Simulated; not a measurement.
An input:

```yaml
crystal:
  lattice:
    - [4.6384221918, 0.0, 0.0]
    - [-2.3192110959, 4.0169914516, 0.0]
    - [0.0, 0.0, 2.6847614387]
  atoms:
    - { symbol: As, position: [0.0, 1.0, 0.0] }
    - { symbol: As, position: [0.3333333333, 0.6666666667, 0.5] }
    - { symbol: As, position: [0.6666666667, 0.3333333333, 0.5] }
hamiltonian:
  xc: r2scan
  pseudopotentials:
    kind: paw
    paw:
      As: "pseudopotentials/As.paw"
basis:
  ecutwfc: 500
  fft_grid_basis: typed
kpoints:
  mp_grid: { grid: [9, 9, 13], shift: [0, 0, 0] }
magnetization:
  spin_polarized: false
scf:
  occupations: { method: fermi_dirac, width: 0.1 }
  lower_state_search: "off"
output:
  stress: true
```

and its output:

```
Engine: dft, x86_64-unknown-linux-gnu
Pseudopotentials: kind: paw
Pseudopotential: As, paw, valence charge 15, recommended cutoff 500 eV (meta_gga) 
Functional definition: r2SCAN
  parameter k0 = 0.174
  parameter k1 = 0.065
  parameter a1 = 4.9479
  exchange = r2scan_x(k0 = k0, k1 = k1, a1 = a1)
  correlation = r2scan_c
Crystal: 3 atoms, lattice volume = 50.024 Å³
Basis set: ecut = 500 eV, 1263 PW (Γ), exchange–correlation on 144×144×80 points (64 copies of the dense FFT grid, shifted against one another)
Bands: 27, of which v1, the nominal top of the filled ones, is band 23 counted from 1 (22 counted from 0)
Symmetry: 24 space group operations
Space group: P6/mmm (ITA 191), of the structure as read, at distance tolerance 3.7e-5 Å
k-points: 84 of 1053
Non-local potential: As, projectors of the file, l = 0: 2, l = 1: 2, l = 2: 3, l = 3: 1
PAW form: soft (Blöchl's): semilocal exchange-correlation on the pseudo side does not see the compensation charge
PAW frozen core: As, regenerated for the run's functional (the file was generated under x = pbe(κ = 0.804, μ = 0.2195149727645171), c = pbe(β = 0.06672455060314922))
PAW one-centre angular grid: As, 590 points (default); XC on 160 Gauss nodes
Initial density: superposition of atomic densities (neutral atoms: chi_scale 0, normalization atom), corrected by the library's trained network
Initial wavefunctions: pseudopotential atomic-orbital guess
Functional: x = r2scan, c = r2scan; τ floored in thin density (d = 2e-4 eV/Å³)
SCF iter   1: F=-14591.571213 eV  HF=-14591.528435 eV  |F-HF|=4.28e-2  |Δ(HF+E_count)|=         —  Δρ=3.78e-3  dr2=6.03e-3  dr2_τ=3.87e-3  ethr=1.77e-3  ⟨swp⟩=5.2  Hψ=8992  notcnv=0
SCF iter   2: F=-14591.583994 eV  HF=-14591.582342 eV  |F-HF|=1.65e-3  |Δ(HF+E_count)|=   5.39e-2  Δρ=2.64e-3  dr2=2.92e-3  dr2_τ=2.70e-5  ethr=1.34e-5  ⟨swp⟩=2.0  Hψ=5537  notcnv=0  defer=7
SCF iter   3: F=-14591.584532 eV  HF=-14591.584310 eV  |F-HF|=2.22e-4  |Δ(HF+E_count)|=   1.97e-3  Δρ=1.32e-3  dr2=8.08e-4  dr2_τ=1.53e-5  ethr=6.49e-6  ⟨swp⟩=2.0  Hψ=3237  notcnv=0  defer=7
SCF iter   4: F=-14591.584643 eV  HF=-14591.584760 eV  |F-HF|=1.16e-4  |Δ(HF+E_count)|=   4.49e-4  Δρ=7.44e-4  dr2=3.98e-4  dr2_τ=5.68e-6  ethr=1.80e-6  ⟨swp⟩=2.0  Hψ=3199  notcnv=0  defer=7
SCF iter   5: F=-14591.584853 eV  HF=-14591.584850 eV  |F-HF|=2.91e-6  |Δ(HF+E_count)|=   9.02e-5  Δρ=7.97e-5  dr2=1.96e-6  dr2_τ=3.27e-8  ethr=8.84e-7  ⟨swp⟩=2.0  Hψ=3239  notcnv=0  defer=7
SCF iter   6: F=-14591.584853 eV  HF=-14591.584853 eV  |F-HF|=3.09e-7  |Δ(HF+E_count)|=   3.00e-6  Δρ=2.28e-5  dr2=1.41e-7  dr2_τ=2.37e-9  ethr=4.36e-9  ⟨swp⟩=2.8  Hψ=4030  notcnv=0  defer=7
SCF iter   7: F=-14591.584853 eV  HF=-14591.584853 eV  |F-HF|=2.18e-8  |Δ(HF+E_count)|=   3.79e-7  Δρ=4.91e-6  dr2=6.08e-9  dr2_τ=1.33e-10  ethr=2.22e-10  ⟨swp⟩=4.0  Hψ=6994  notcnv=0
SCF 1 converged in 7 iterations: F = -14591.584853 eV  dr2 = 6.08e-9
SCF converged after 7 iterations
Free energy (F): -14591.584853 eV
Harris-Foulkes:  -14591.584853 eV  (|F-HF|=2.18e-8)
Internal energy: -14591.534668 eV  (E = F + TS)
E sigma→0 (E₀):  -14591.559761 eV
Entropy (-TS):   -0.050185 eV (-16.728 meV/atom)
Fermi energy:    14.833525 eV
--- Per-component energies (eV) ---
  E_band       = -550.795157
  E_kinetic    = 313.260498
  E_local      = -4003.100547  (includes V_loc(G=0)·N_el)
  E_nonlocal   = -2011.016619
  E_hartree    = 2364.603648
  E_xc         = -225.445652
  E_vxc        = -258.413623  (∫ρ·V_xc dr)
  E_paw        = -5540.187740  (= ΣΔE_a)
  E_vpaw       = 665.244280  (= ΣTr[D̂ρ^β])
  E_aug_tail   = -0.000021  (compensation charges beyond the density's cutoff)
  E_vtau       = 14.022956  (kinetic-family band-sum trace: ∫τ·v_τ [+ j·A + Jᵃ·Aᵃ] dr)
  E_ewald      = -5485.276012
  E_core_change = -4.372223  (= ΣΔE_core)
  E_smearing   = -0.050185  (= −TS)
  E_closure    = 0.000000  (closes the sum)
  Σ components = -14591.584853   (vs F -14591.584853, Δ=0.00e0)
--- Stress (GPa, compression-positive) ---
       12.643993       0.000000      -0.000000
       -0.000000      12.643993      -0.000000
       -0.000000      -0.000000      18.376784
  P = ⅓ Tr σ = 14.5549 GPa (145.549 kbar)
```

Command:

```sh
dft run input.yaml --threads 1 --pin off --max-ram 3584MiB --backend cpu --events-out ev --progress --plain --runs-dir out
```

On 1 thread of Intel(R) Xeon(R) Platinum 8259CL CPU @ 2.50GHz (Skylake/Cascade Lake) (shared host) this took about 14 s of wall time and 14 s of CPU time.
